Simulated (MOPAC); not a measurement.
# PM7 on HfTe2: a test of settings, part 2 of 2

Aim: start from a run with usual settings and see what each changed setting does to the results.

MOPAC 23.2.5.

## 7. Change: CHARGE = 2

Input file run.mop:

```
PM7 1SCF CHARGE=2 GRADIENTS AUX(PRECISION=6) THREADS=1
crystal as a cluster of 3x3x2 conventional cells

Hf 0.000000 1 0.000000 1 0.000000 1
Te -0.000000 1 2.294567 1 1.744746 1
Te 1.987153 1 1.147283 1 5.015332 1
Hf 0.000000 1 0.000000 1 6.760078 1
Te -0.000000 1 2.294567 1 8.504824 1
Te 1.987153 1 1.147283 1 11.775410 1
Hf -1.987153 1 3.441850 1 0.000000 1
Te -1.987153 1 5.736417 1 1.744746 1
Te -0.000000 1 4.589134 1 5.015332 1
Hf -1.987153 1 3.441850 1 6.760078 1
Te -1.987153 1 5.736417 1 8.504824 1
Te -0.000000 1 4.589134 1 11.775410 1
Hf 7.948613 1 6.883701 1 0.000000 1
Te -3.974307 1 9.178268 1 1.744746 1
Te -1.987153 1 8.030984 1 5.015332 1
Hf 7.948613 1 6.883701 1 6.760078 1
Te -3.974307 1 9.178268 1 8.504824 1
Te -1.987153 1 8.030984 1 11.775410 1
Hf 3.974307 1 0.000000 1 0.000000 1
Te 3.974307 1 2.294567 1 1.744746 1
Te 5.961460 1 1.147283 1 5.015332 1
Hf 3.974307 1 0.000000 1 6.760078 1
Te 3.974307 1 2.294567 1 8.504824 1
Te 5.961460 1 1.147283 1 11.775410 1
Hf 1.987153 1 3.441850 1 0.000000 1
Te 1.987153 1 5.736417 1 1.744746 1
Te 3.974307 1 4.589134 1 5.015332 1
Hf 1.987153 1 3.441850 1 6.760078 1
Te 1.987153 1 5.736417 1 8.504824 1
Te 3.974307 1 4.589134 1 11.775410 1
Hf -0.000000 1 6.883701 1 0.000000 1
Te 0.000000 1 9.178268 1 1.744746 1
Te 1.987153 1 8.030984 1 5.015332 1
Hf -0.000000 1 6.883701 1 6.760078 1
Te 0.000000 1 9.178268 1 8.504824 1
Te 1.987153 1 8.030984 1 11.775410 1
Hf 7.948613 1 0.000000 1 0.000000 1
Te 7.948613 1 2.294567 1 1.744746 1
Te 9.935766 1 1.147283 1 5.015332 1
Hf 7.948613 1 0.000000 1 6.760078 1
Te 7.948613 1 2.294567 1 8.504824 1
Te 9.935766 1 1.147283 1 11.775410 1
Hf 5.961460 1 3.441850 1 0.000000 1
Te 5.961460 1 5.736417 1 1.744746 1
Te 7.948613 1 4.589134 1 5.015332 1
Hf 5.961460 1 3.441850 1 6.760078 1
Te 5.961460 1 5.736417 1 8.504824 1
Te 7.948613 1 4.589134 1 11.775410 1
Hf 3.974307 1 6.883701 1 0.000000 1
Te 3.974307 1 9.178268 1 1.744746 1
Te 5.961460 1 8.030984 1 5.015332 1
Hf 3.974307 1 6.883701 1 6.760078 1
Te 3.974307 1 9.178268 1 8.504824 1
Te 5.961460 1 8.030984 1 11.775410 1
Tv 11.922920 1 0.000000 1 0.000000 1
Tv -5.961460 1 10.325551 1 0.000000 1
Tv 0.000000 1 0.000000 1 13.520156 1
```

The run is started by

```
> mopac run.mop
```

Output:

```text
[... start of the log left out ...]
                              PM7 CALCULATION RESULTS

 *******************************************************************************
 *  PM7        - The PM7 Hamiltonian to be used
 *
 *
 *
 *                 CHARGE ON SYSTEM = +2
 *
 *
 *

          INFINITE SYSTEMS MUST HAVE A ZERO CHARGE ON THE UNIT CELL

          Unit cell has a charge. Correct fault and re-submit
 *
 *  Errors detected in keywords.  Job stopped here to avoid wasting time.
 *
 *******************************************************************************

 ******************************************************************************
 *                                                                            *
 *     Error and normal termination messages reported in this calculation     *
 *                                                                            *
 * Unit cell has a charge. Correct fault and re-submit                        *
 * JOB ENDED NORMALLY                                                         *
 *                                                                            *
 ******************************************************************************

 TOTAL JOB TIME:             0.00 SECONDS

 == MOPAC DONE ==
```

Wall time 0.03 s (1 thread of Arm Neoverse V2, shared host); peak memory 0.014 GiB.

The program refused the job: «Unit cell has a charge. Correct fault and re-submit».

## 8. Change: cluster = 1x1x1

Input file run.mop:

```
PM7 1SCF GRADIENTS AUX(PRECISION=6) THREADS=1
crystal as a cluster of 1x1x1 conventional cells

Hf 0.000000 1 0.000000 1 0.000000 1
Te -0.000000 1 2.294567 1 1.744746 1
Te 1.987153 1 1.147283 1 5.015332 1
Tv 3.974307 1 0.000000 1 0.000000 1
Tv -1.987153 1 3.441850 1 0.000000 1
Tv 0.000000 1 0.000000 1 6.760078 1
```

The run is started by

```
> mopac run.mop
```

Output:

```text
[... start of the log left out ...]
     1        Hf          0.0000      0.0000      0.0000
     2        Te         -0.0000      2.2946      1.7447
     3        Te          1.9872      1.1473      5.0153

 General Reference for PM7:
 "Optimization of Parameters for Semiempirical Methods VI: More Modifications to the
 NDDO Approximations and Re-optimization of Parameters", J. J. P. Stewart, J. Mol. Mod., 1:32, 19 (2013)

           Empirical Formula: Hf Te2  =     3 atoms

          Translation vector length 1:    3.974 Angstroms
          Translation vector length 2:    3.974 Angstroms
          Translation vector length 3:    6.760 Angstroms

          Distance between faces 2 and 3 is unreasonably small: 3.442 Angstroms, min: 4.000
          Distance between faces 1 and 3 is unreasonably small: 3.442 Angstroms, min: 4.000

          One or more translation vectors are unreasonably small
          To over-ride this safety check, add keyword 'GEO-OK'

 ******************************************************************************
 *                                                                            *
 *     Error and normal termination messages reported in this calculation     *
 *                                                                            *
 * One or more translation vectors are unreasonably small                     *
 * JOB ENDED NORMALLY                                                         *
 *                                                                            *
 ******************************************************************************

 TOTAL JOB TIME:             0.00 SECONDS

 == MOPAC DONE ==
```

Wall time 0.03 s (1 thread of Arm Neoverse V2, shared host); peak memory 0.014 GiB.

The program refused the job.

## 9. Change: cluster = 4x4x3

Input file run.mop:

```
PM7 1SCF GRADIENTS AUX(PRECISION=6) THREADS=1
crystal as a cluster of 4x4x3 conventional cells

Hf 0.000000 1 0.000000 1 0.000000 1
Te -0.000000 1 2.294567 1 1.744746 1
Te 1.987153 1 1.147283 1 5.015332 1
Hf 0.000000 1 0.000000 1 6.760078 1
Te -0.000000 1 2.294567 1 8.504824 1
Te 1.987153 1 1.147283 1 11.775410 1
Hf 0.000000 1 0.000000 1 13.520156 1
Te -0.000000 1 2.294567 1 15.264902 1
Te 1.987153 1 1.147283 1 18.535489 1
Hf -1.987153 1 3.441850 1 0.000000 1
[... 133 more atoms ...]
Te 7.948613 1 11.472835 1 18.535489 1
Tv 15.897226 1 0.000000 1 0.000000 1
Tv -7.948613 1 13.767402 1 0.000000 1
Tv 0.000000 1 0.000000 1 20.280234 1
```

The run is started by

```
> mopac run.mop
```

Output:

```text
[... start of the log left out ...]
   121        Hf          9.9358      3.4419      6.7601
   122        Te          9.9358      5.7364      8.5048
   123        Te         11.9229      4.5891     11.7754
   124        Hf          9.9358      3.4419     13.5202
   125        Te          9.9358      5.7364     15.2649
   126        Te         11.9229      4.5891     18.5355
   127        Hf          7.9486      6.8837      0.0000
   128        Te          7.9486      9.1783      1.7447
   129        Te          9.9358      8.0310      5.0153
   130        Hf          7.9486      6.8837      6.7601
   131        Te          7.9486      9.1783      8.5048
   132        Te          9.9358      8.0310     11.7754
   133        Hf          7.9486      6.8837     13.5202
   134        Te          7.9486      9.1783     15.2649
   135        Te          9.9358      8.0310     18.5355
   136        Hf          5.9615     10.3256      0.0000
   137        Te          5.9615     12.6201      1.7447
   138        Te          7.9486     11.4728      5.0153
   139        Hf          5.9615     10.3256      6.7601
   140        Te          5.9615     12.6201      8.5048
   141        Te          7.9486     11.4728     11.7754
   142        Hf          5.9615     10.3256     13.5202
   143        Te          5.9615     12.6201     15.2649
   144        Te          7.9486     11.4728     18.5355

 General Reference for PM7:
 "Optimization of Parameters for Semiempirical Methods VI: More Modifications to the
 NDDO Approximations and Re-optimization of Parameters", J. J. P. Stewart, J. Mol. Mod., 1:32, 19 (2013)

           Empirical Formula: Hf48 Te96  =   144 atoms

      RHF CALCULATION, NO. OF DOUBLY OCCUPIED LEVELS = 384
```

Wall time 5 min (1 thread of Arm Neoverse V2, shared host).

The run met its time limit.

## 10. Results

This closing draws on all 2 parts.

| change | ends | gap (eV) | energy (meV/atom) | pressure (GPa) | time |
| --- | --- | --- | --- | --- | --- |
| none | converged | 1.77 | 0 | – | 4.7 s |
| method = MNDOD | refused | – | – | – | 0.03 s |
| method = RM1 | refused | – | – | – | 0.03 s |
| CUTOFP = 10 | converged | +0.09 | -74.2 | – | 3.2 s |
| CUTOFP = 40 | converged | -0.03 | +3.9 | – | 5.2 s |
| CHARGE = 2 | refused | – | – | – | 0.03 s |
| cluster = 1x1x1 | refused | – | – | – | 0.03 s |
| cluster = 4x4x3 | time limit | – | – | – | 5 min |

The first row holds values, the others changes from it. Keys are the program's: temperature in eV (tblite) or K (CP2K), cutoffs in Ry, CUTOFP in Å. Among the numerical settings, CUTOFP = 10 moves the energy most (-74.2 meV/atom). 5 of the 7 changes gave no result. The reference state itself is unphysical, so no row gives a property of the crystal; the table shows only how the method answers to its settings.
